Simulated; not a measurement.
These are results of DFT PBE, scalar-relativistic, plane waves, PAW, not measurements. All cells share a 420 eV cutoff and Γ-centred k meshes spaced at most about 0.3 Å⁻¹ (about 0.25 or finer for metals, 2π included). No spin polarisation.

Temperature and zero-point effects are left out.

Task: Order these relaxed structures of Si3Sn by energy, lowest first, with the energy over the lowest of them.
A.

```
CELL_PARAMETERS angstrom
3.90346 0.00000 0.00000
0.00000 3.90346 0.00000
0.00000 0.00000 4.89520
ATOMIC_POSITIONS crystal
Si 0.00000 0.50000 0.50000
Si 0.50000 0.00000 0.50000
Si 0.50000 0.50000 0.00000
Sn 0.00000 0.00000 0.00000
```

B.

```
CELL_PARAMETERS angstrom
5.02350 0.00000 0.00000
0.00000 5.02350 0.00000
0.00000 0.00000 6.56886
ATOMIC_POSITIONS crystal
Si 0.00000 0.00000 0.82118
Si 0.50000 0.00000 0.74456
Si 0.50000 0.50000 0.17882
Si 0.50000 0.50000 0.82118
Si 0.00000 0.00000 0.17882
Si 0.00000 0.50000 0.25544
Sn 0.00000 0.50000 0.66051
Sn 0.50000 0.00000 0.33949
```

Result: B (0 meV/atom), A (266 meV/atom). Forms: B P4/nmm; A P4/mmm. Counting Si atoms around Sn (those within 1.25 times the shortest such distance or 1.15 times the sum of covalent radii; a plus sign parts nearer from farther groups): B has Sn 5; A has Sn 4+8. Origin: A, invented; B, invented, then shaken at random and relaxed again. Even the lowest of the cells shown lies +0.35 eV/atom against the elements.

Cells relaxed within their symmetry can be saddle points. Some candidate types were left out of the draw beforehand, so a known form may be missing.
